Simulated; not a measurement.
Space group P6_122 (No. 178). a = 5.477 Å, b = 5.477 Å, c = 5.125 Å, α = 90.00°, β = 90.00°, γ = 120.00°
```
atom  site  symmetry       x       y       z
  Si    6b       ..2  0.2325  0.4651  0.2500
```

Equation of state of this Si structure (not necessarily the ground state), with shape and atoms relaxed at each volume where symmetry leaves them free. Level of theory: DFT PBE, scalar-relativistic, plane waves, PAW.

Settings: cutoff 420 eV, Γ-centred mesh 6×6×6 on the computed 6-atom cell, Gaussian smearing of 0.02 eV; no spin polarisation.

```tsv
V (Å³/atom)	E − E(largest V) (meV/atom)	P (GPa)	gap on mesh (eV)
19.526	50.21	12.62	1.22
20.191	5.69	8.88	1.30
20.857	-24.06	5.51	1.38
21.523	-40.70	2.57	1.45
22.188	-45.94	0.02	1.51
22.854	-41.36	-2.17	1.56
23.520	-28.35	-4.04	1.60
24.407	0.00	-6.11	1.65
```

Q: Fit a third-order Birch–Murnaghan equation, E = E0 + (9V0B0/16)·[(x − 1)³B0' + (x − 1)²(6 − 4x)] with x = (V0/V)^(2/3), to E(V).

A: V0 = 22.20 Å³/atom, B0 = 78 GPa, B0' = 3.8.

The cell was found from a structure generator's guess, not taken from experiment.

Timing: one of the runs behind this, the PBE cell relaxation (6 atoms in its input), needed 16 s of wall time on one thread of Arm Neoverse V2, with a peak memory of 0.33 GiB. The host was shared, and the program was a development build.
